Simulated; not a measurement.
This guess for Al₄N is about to be relaxed.

```xyz
5
Lattice="2.5612 -1.8119 0.0000 2.5612 1.8119 0.0000 -1.3306 0.0000 3.8960" Properties=species:S:1:pos:R:3 pbc="T T T"
Al   -0.0647    0.0000    2.5519
Al    3.8566    0.0000    1.3441
Al    2.5016    0.0000    2.6298
Al    1.2902    0.0000    1.2662
N     2.5612    0.0000    0.0000
```

These are results of DFT PBE, scalar-relativistic, plane waves, PAW, not measurements. Cutoff 420 eV, Gaussian smearing, Γ-centred meshes. Cell and atoms relax first on a coarse mesh and then on a finer one. In between, the cell is made exact in the group found at 0.06 Å. In metals the finer mesh still leaves noise of several meV/atom or more. The steps can't lower the symmetry of their start. No spin polarisation in the relaxation; trial moments died out in a coarse test.

A guess keeps its type if space group and coordination stay and the shape of the cell changes little (axis ratios within about 15 %, angles within 6°); the volume may change.

Question: Will the relaxed cell still be of the starting type?

Answer: It doesn't keep its type. The symmetry goes from C2/m (No. 12) to I4/m (No. 87). The volume per atom grows by 113.9 %, from 7.2 to 15.5 Å³. The shortest distance goes from 1.70 Å (Al–Al) to 1.92 Å (Al–N). Counting neighbours within 15 % of an atom's shortest distance, the start has Al 5, N 4 and the end Al 1, N 4. In detail, at the end around Al lie 1 N at 1.92 Å and 5 Al at 2.65–2.78 Å; N is surrounded by 4 Al at 1.92 Å.

```
Al N
1.0
    -2.64183    2.64183    2.77022
     2.64183   -2.64183    2.77022
     2.64183    2.64183   -2.77022
Al N
4 1
Direct
  0.67470 0.81951 0.49420
  0.32530 0.18049 0.50580
  0.81951 0.32530 0.14481
  0.18049 0.67470 0.85519
  0.50000 0.50000 0.00000
```

The last run used a 10×10×10 mesh for its 5-atom cell and Gaussian smearing of 0.10 eV. Symmetry constrained the relaxation, so the result can be a saddle point.

Wall time of the runs with 5 atoms in the input, where recorded: PBE single point (3 runs), 6.9 to 16 s each; PBE cell relaxation (2 runs), 3.4 to 4 min each. They ran on one thread of Intel Xeon at 2.5 GHz (Skylake/Cascade Lake). Launch command: `dft run input.yaml --threads 1 --pin off --max-ram 2560MiB --backend cpu --events-out ev --progress --plain --runs-dir out`. Each time covers all that its run computed. The hosts were shared with other jobs. The program was a development build.
